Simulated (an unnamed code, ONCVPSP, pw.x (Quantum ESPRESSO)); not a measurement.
## From atom to crystal: ONCV potential for Mn

ONCVPSP 4.0.1.1 (patched build) input, shortened (lines: element, Z, core and valence counts, functional; n l f; lmax; l rc ep ncon nbas qcut; lloc lpopt rc5 dvloc0; l nproj debl; icmod fcfact rcfact), PBEsol, scalar-relativistic:

```
  Mn 25.00    3    4  -116133      upf
    1    0    2.00
    2    0    2.00
    2    1    6.00
    3    0    2.00
    3    1    6.00
    3    2    5.00
    4    0    2.00
    2
    0    1.45    0.00    4    7    8.00
    1    1.35    0.00    4    8   11.60
    2    1.65    0.00    3    7    8.30
    4    1    1.00    6.00
    0    2    3.60
    1    2    0.40
    2    1    2.30
    3    3.50    1.20
```

In the p channel the program set the typed energies aside and used -2.002, 0.250 Ha.

Atomic tests: cutoffs needed: 32 Ha and 39 Ha (the cutoffs (Ha) at which the residual kinetic energy of the hardest occupied pseudo-wave falls to 1 and 0.1 mHa per electron); ghost test: no bound ghost flagged; no localised positive-energy state flagged; largest excitation error: -577 meV (all-electron minus pseudo) for 3s1 3p6 3d5 4s2, out of 4 test configurations.

Crystal test: bcc Mn in pw.x 7.5, no spin, 17³ k-points, Fermi–Dirac smearing 0.01 Ry, cutoffs 90/360 Ry. The reference is all-electron LAPW (unnamed code) with the same functional, mesh and smearing; V0 and B0 come from Birch–Murnaghan fits to the pressures at five volumes. Errors are pseudo minus all-electron; Δ is the rms difference of the E(V) curves that follow from these fits, minima aligned, over ±6 % about the mean V0. Mesh and smearing are coarse, so the numbers serve the comparison and aren't converged zero-temperature values; the lattice is a test structure that the element need not adopt. Spin polarisation and strong correlation are left out, which matters for this element.

```json
{"V (Å³/atom)": "9.888", "P all-electron (GPa)": "18.00", "P pseudo (GPa)": "20.16"}
{"V (Å³/atom)": "10.148", "P all-electron (GPa)": "8.65", "P pseudo (GPa)": "10.55"}
{"V (Å³/atom)": "10.408", "P all-electron (GPa)": "0.50", "P pseudo (GPa)": "2.17"}
{"V (Å³/atom)": "10.668", "P all-electron (GPa)": "-6.62", "P pseudo (GPa)": "-5.16"}
{"V (Å³/atom)": "10.928", "P all-electron (GPa)": "-12.82", "P pseudo (GPa)": "-11.55"}
```

All-electron: a0 = 2.752 Å (V0 = 10.43 Å³/atom), B0 = 302.1 GPa.

Pseudopotential: mean pressure error (GPa): +1.69; a0 (Å): 2.757; a0 error (%): +0.18; B0 error (%): +0.5; Δ (meV/atom): 3.8.

At the middle volume, how do free energy and pressure move when the wave cutoff is lowered (ecutrho kept at four times it)?

| cutoff (Ry) | shift of F (meV/atom) | shift of P (GPa) |
| --- | --- | --- |
| 40 | +12797.9 | -803.10 |
| 54 | +1190.7 | -125.56 |
| 72 | +42.9 | -4.93 |

The run at the middle volume (165 k-points, 8 iterations) took about 53 s on one core of a shared host (Neoverse-N1, 64 threads, 124 GiB, load 60).
